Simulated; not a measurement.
All numbers below come from DFT PBE, scalar-relativistic, plane waves, PAW. All cells share a 420 eV cutoff and Γ-centred k meshes spaced at most about 0.3 Å⁻¹ (about 0.25 or finer for metals, 2π included). No spin polarisation.

Each guess is relaxed in cell and atoms at zero pressure, on a coarse mesh first where it starts far from rest and then on a converged one. The steps can't lower the symmetry of the start, but it can rise. Energies are static (0 K, no zero-point motion).

Two unrelaxed guesses for BeZn5Te6:

A.

```yaml
crystal:
  lattice:
    - [4.07902, 0.00000, 0.00000]
    - [0.00000, 4.07902, 0.00000]
    - [0.00000, 0.00000, 17.30580]
  atoms:
    - { symbol: Be, position: [0.50000, 0.50000, 0.00000] }
    - { symbol: Zn, position: [0.00000, 0.00000, 0.83333] }
    - { symbol: Zn, position: [0.00000, 0.00000, 0.16667] }
    - { symbol: Zn, position: [0.50000, 0.50000, 0.33333] }
    - { symbol: Zn, position: [0.00000, 0.00000, 0.50000] }
    - { symbol: Zn, position: [0.50000, 0.50000, 0.66667] }
    - { symbol: Te, position: [0.00000, 0.00000, 0.00000] }
    - { symbol: Te, position: [0.50000, 0.50000, 0.16667] }
    - { symbol: Te, position: [0.00000, 0.00000, 0.33333] }
    - { symbol: Te, position: [0.50000, 0.50000, 0.50000] }
    - { symbol: Te, position: [0.00000, 0.00000, 0.66667] }
    - { symbol: Te, position: [0.50000, 0.50000, 0.83333] }
```

B.

```yaml
crystal:
  lattice:
    - [4.07902, 0.00000, 0.00000]
    - [0.00000, 4.07902, 0.00000]
    - [0.00000, 0.00000, 17.30580]
  atoms:
    - { symbol: Be, position: [0.00000, 0.00000, 0.00000] }
    - { symbol: Zn, position: [0.50000, 0.50000, 0.16667] }
    - { symbol: Zn, position: [0.00000, 0.00000, 0.33333] }
    - { symbol: Zn, position: [0.50000, 0.50000, 0.50000] }
    - { symbol: Zn, position: [0.00000, 0.00000, 0.66667] }
    - { symbol: Zn, position: [0.50000, 0.50000, 0.83333] }
    - { symbol: Te, position: [0.50000, 0.00000, 0.08333] }
    - { symbol: Te, position: [0.00000, 0.50000, 0.25000] }
    - { symbol: Te, position: [0.50000, 0.00000, 0.41667] }
    - { symbol: Te, position: [0.00000, 0.50000, 0.58333] }
    - { symbol: Te, position: [0.50000, 0.00000, 0.75000] }
    - { symbol: Te, position: [0.00000, 0.50000, 0.91667] }
```

Problem. Where do they end, and which end is lower?

Solution. B ends lower, by 0.32 eV/atom. A: P4/mmm at 24.0 Å³/atom → P4/mmm at 23.7 Å³/atom; B: P-4m2 at 24.0 Å³/atom → P-4m2 at 28.3 Å³/atom. Counting Te atoms around Be and Zn (those within 1.25 times the shortest such distance or 1.15 times the sum of covalent radii; a plus sign parts nearer from farther groups; a slash parts the counts of unlike sites), the end of A has Be 2+4, Zn 4+2/5+1/6 and the end of B has Be 4, Zn 4. End of A. Conventional cell: a = 4.019 Å, c = 17.592 Å. Be has 2 Te at 2.51 Å and 4 Te at 2.84 Å; Zn on a site of symmetry 4mm has 6 Te at 2.77–2.89 Å; around Te on a site of symmetry 4/mmm lie 4 Be at 2.84 Å and 2 Zn at 2.89 Å; 5 more sites not described. End of B. Conventional cell: a = 4.303 Å, c = 18.343 Å. Be has 4 Te at 2.52 Å; Zn on a site of symmetry 2mm is surrounded by 4 Te at 2.66–2.67 Å; around Te on its first site lie 2 Be at 2.52 Å and 2 Zn at 2.67 Å; 4 more sites not described.

Cells without such a test can be saddle points. Shaken at random and relaxed again, the end of B came back. These runs have no spin–orbit coupling, which can matter for Te.
